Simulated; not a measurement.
**ZrP (P6_3/mmc, relaxed from a wurtzite start): equation of state**

An exercise on one series of results from a longer session: the logs are not shown, and one member is left open.

Method: DFT PBEsol, scalar-relativistic, plane waves, PAW.

3 further runs of the same task are left out: 1 that didn't finish, 2 set aside as unsound or not needed.

## The starting structure

It takes space group P6_3/mmc (No. 194, hexagonal). Conventional cell: a = 4.434 Å, b = 4.434 Å, c = 5.131 Å, α = 90.00°, β = 90.00°, γ = 120.00°. Around Zr (site symmetry -6m2) lie 5 P at 2.56 to 2.57 Å. Around P (site symmetry -6m2) lie 5 Zr at 2.56 to 2.57 Å.

Structure file:

```
CELL_PARAMETERS angstrom
4.43405 0.00000 0.00000
-2.21702 3.84000 0.00000
0.00000 0.00000 5.13073
ATOMIC_POSITIONS crystal
Zr 0.66667 0.33333 0.06260
Zr 0.33333 0.66667 0.56260
P 0.66667 0.33333 0.56260
P 0.33333 0.66667 0.06260
```

This cell comes from an earlier session at PBEsol: 21.840 Å³/atom at 0.00 GPa, on a 8×8×6 mesh.

Volume factors to run: 0.980, 1.020, 0.960, 1.040.

Set-up of the first run:

Input file input.yaml:

```yaml
crystal:
  lattice:
    - [4.4042899404, 0.0, 0.0]
    - [-2.2021449702, 3.814226974, 0.0]
    - [0.0, 0.0, 5.0962917537]
  atoms:
    - { symbol: Zr, position: [0.6666666667, 0.3333333333, 0.0626] }
    - { symbol: Zr, position: [0.3333333333, 0.6666666667, 0.5626] }
    - { symbol: P, position: [0.6666666667, 0.3333333333, 0.5626] }
    - { symbol: P, position: [0.3333333333, 0.6666666667, 0.0626] }
basis:
  ecutwfc: 420
  ecutrho_ratio: 4
kpoints:
  mp_grid: { grid: [8, 8, 6] }
hamiltonian:
  xc: pbesol
scf:
  occupations: { method: gaussian, width: 0.05 }
output:
  forces: true
  stress: true
  eigenvalues: true
relax:
  f_tol: 0.01
  max_steps: 40
  cell: { stress_tol: 0.1, fix: [volume] }
```

Launch:

```console
dft run input.yaml --threads 4 --pin off --max-ram 4096MiB --backend cpu --events-out ev --progress --plain --runs-dir out
```

Among the steps run: Volume × 0.980; At 1.020 of the relaxed volume; Scaling the volume by 0.960; Scaling the volume by 1.040.

One of the session's tables, all rows but one given; the rest of the session is left out.

It belongs to the step «The fit». 

| volume (Å³/atom) | energy (meV/atom) | pressure (GPa) |
| --- | --- | --- |
| 20.966 | 12.97 | 4.91 |
| 21.403 | ? | ? |
| 21.840 | 0.00 | 0.00 |
| 22.277 | 2.92 | -2.10 |
| 22.713 | 11.30 | -4.01 |

**Question.** Estimate the row for volume (Å³/atom) = 21.403.

Worked estimate for «energy (meV/atom)». A straight line through the neighbours (20.966, 12.97) and (21.840, 0.00) gives 12.97 + (0.00 − 12.97) × (21.403 − 20.966) / (21.840 − 20.966) = 6.49; a parabola fitted to 3 rows on both sides gives 3.35.

The run gave: energy (meV/atom): 3.14; pressure (GPa): 2.33. In «energy (meV/atom)» the line misses by +3.35 and the parabola by +0.21.

Wall times with 4 atoms in the input, where recorded: PBEsol single point, 22 s; PBEsol fixed-volume relaxation (4 runs), 36 to 52 s each. They ran on 4 threads (processor not recorded). This isn't a like-for-like benchmark. The program was a development build.
